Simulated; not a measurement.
**How far is PAW off for Rb2Te?**

```
CELL_PARAMETERS angstrom
0.00000 4.30010 4.30010
4.30010 0.00000 4.30010
4.30010 4.30010 0.00000
ATOMIC_POSITIONS crystal
Te 0.00000 0.00000 0.00000
Rb 0.25000 0.25000 0.25000
Rb 0.75000 0.75000 0.75000
```

Atoms are numbered in the order listed.

The structure comes from a relaxation in the same program, started in the fluorite type, and has space group Fm-3m. Whether it is a known phase or the ground state wasn't checked.

No spin–orbit coupling, which matters for the heavy atoms here.

Methods: DFT, PBE, PAW with the program's default frozen-core files, scalar-relativistic; DFT, PBE, all-electron PAW with datasets made for the crystal, scalar-relativistic; DFT, PBE, all-electron LAPW, scalar-relativistic.

For PAW: a Γ-centred 8×8×8 k mesh, Fermi–Dirac smearing of 0.03 eV, cutoff 420 eV, no spin polarisation. The crystal-made all-electron datasets (AE datasets) take a cutoff of 200 eV at this cell. LAPW targets a basis error of 1 meV/atom. The runs share mesh, smearing and spin set-up. Plane-wave (PAW) pressures include the program's estimate of the Pulay term.

Stress and pressure are positive in compression.

Levels count from the top of the valence band.

```csv
quantity,PAW,AE datasets,LAPW
pressure (GPa),0.01,0.01,0.01
band gap (eV),1.886,1.886,1.886
highest filled level at X (eV),0.000,0.000,0.000
lowest empty level at X (eV),3.025,3.025,3.024
highest filled level at U (eV),-0.018,-0.018,-0.018
lowest empty level at U (eV),3.205,3.205,3.204
highest filled level at K (eV),-0.018,-0.018,-0.018
lowest empty level at K (eV),3.205,3.205,3.204
```

Time and hardware: 3 timed runs behind this (inputs of 3 atoms) took 19 to 23 s of wall time each, on one thread (processor not recorded). The program was a development build.
